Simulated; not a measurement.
## Notes on BeN

```
N Be
1.0
     1.45377    2.49883   -0.05899
    -1.50961    2.53106   -0.06657
     0.01305   -0.12480    5.14459
N Be
2 2
Direct
  0.35558 0.34027 0.27611
  0.64977 0.68470 0.71453
  0.31354 0.33208 0.62857
  0.66771 0.68254 0.38268
```

Level: RPBE, no spin polarisation; 420 eV; 7×7×4 (shifted by 0.5, 0, 0.5 steps) mesh; methfessel-paxton occupations (width 0.0273 eV); the program, fixed geometry.

- Stress: The pressure is -3.3 GPa (compression positive), so with the atoms held at these fractions the cell would first shrink; the forces are large, so a full relaxation may end otherwise. The principal stresses -6.3, -3.6, -0.1 GPa differ, so its shape would change too.
- At the Fermi level: It is a metal, with about 3.4 states/eV a cell as the mean within 0.25 eV of the Fermi level, mostly N p (96 %).
- Formation energy: 0.35 eV an atom against the elements' usual phases (free molecules for gases, crystals otherwise, with no correction for O₂ or N₂), so at this geometry it isn't bound against them. Relaxing would lower it.
- Forces: The largest is on Be4: 3.25 eV/Å, components (-0.03, 0.21, -3.25). It makes 178° with the line to a nearest neighbour, N2 at 1.71 Å, pointing away from it.

Origin: a cell with a point defect, so it need not be a known compound. Caveats: many states at the Fermi level without spin polarisation, so a magnetic state may lie lower; the k mesh is coarse if the cell is a metal; atoms or cell far from equilibrium; forces of this functional can be a tenth off on these datasets.

Timing: the run behind this (4 atoms in its input) took 43 s of wall time on 2 threads (processor not recorded). The program was a development build.
